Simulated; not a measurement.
All numbers below come from DFT PBE, scalar-relativistic, plane waves, PAW. Settings: cutoff 420 eV, Γ-centred meshes spaced at most about 0.3 Å⁻¹, and about 0.25 Å⁻¹ or finer for metals (2π included), Gaussian smearing. No spin polarisation.

Each guess is relaxed in cell and atoms at zero pressure, on a coarse mesh first where it starts far from rest and then on a converged one. The steps can't lower the symmetry of the start, but it can rise. Energies are static (0 K, no zero-point motion).

Two unrelaxed guesses for Sc2SiF2:

Guess 1.

Space group I4/mmm (No. 139). a = 3.808 Å, b = 3.808 Å, c = 9.918 Å, α = 90.00°, β = 90.00°, γ = 90.00°
```
atom  site  symmetry       x       y       z
  Sc    4e       4mm  0.0000  0.0000  0.3750
  Si    2a     4/mmm  0.0000  0.0000  0.0000
   F    4d      -4m2  0.0000  0.5000  0.2500
```

Guess 2.

Space group P4/nmm:1 (No. 129). a = 3.910 Å, b = 3.910 Å, c = 9.622 Å, α = 90.00°, β = 90.00°, γ = 90.00°
```json
{"atom": "Sc", "site": "2b", "symmetry": "-4m2", "x": "0.0000", "y": "0.0000", "z": "0.5000"}
{"atom": "Sc", "site": "2c", "symmetry": "4mm", "x": "0.0000", "y": "0.5000", "z": "0.8694"}
{"atom": "Si", "site": "2c", "symmetry": "4mm", "x": "0.0000", "y": "0.5000", "z": "0.2374"}
{"atom": "F", "site": "2a", "symmetry": "-4m2", "x": "0.0000", "y": "0.0000", "z": "0.0000"}
{"atom": "F", "site": "2c", "symmetry": "4mm", "x": "0.0000", "y": "0.5000", "z": "0.6388"}
```

Question: Where do they end, and which end is lower?

Answer: Guess 1 ends lower, by 0.38 eV/atom. Guess 1: I4/mmm at 14.4 Å³/atom → I4/mmm at 14.4 Å³/atom; Guess 2: P4/nmm at 14.7 Å³/atom → P4/nmm at 14.8 Å³/atom. The shortest distance is 2.25 Å (Sc–F) in the end of guess 1 and 2.21 Å (Sc–F) in the end of guess 2. End of guess 1. Conventional cell: a = 3.455 Å, c = 12.073 Å. Sc is surrounded by 4 F at 2.25 Å and 4 Si at 2.91 Å; Si is surrounded by 8 Sc at 2.91 Å; F has 4 Sc at 2.25 Å and 4 F at 2.44 Å. End of guess 2. Conventional cell: a = 4.011 Å, c = 9.173 Å. Around Sc on a site of symmetry -4m2 lie 4 F at 2.21 Å, 4 Sc at 2.84 Å and 4 Si at 2.90 Å; Si is surrounded by 8 Sc at 2.90–3.06 Å and 9 F at 3.04–3.19 Å; around F on a site of symmetry -4m2 lie 4 Sc at 2.41 Å, 4 F at 2.84 Å and 4 Si at 3.19 Å; 2 more sites not described.

Ends held by symmetry can be saddle points.
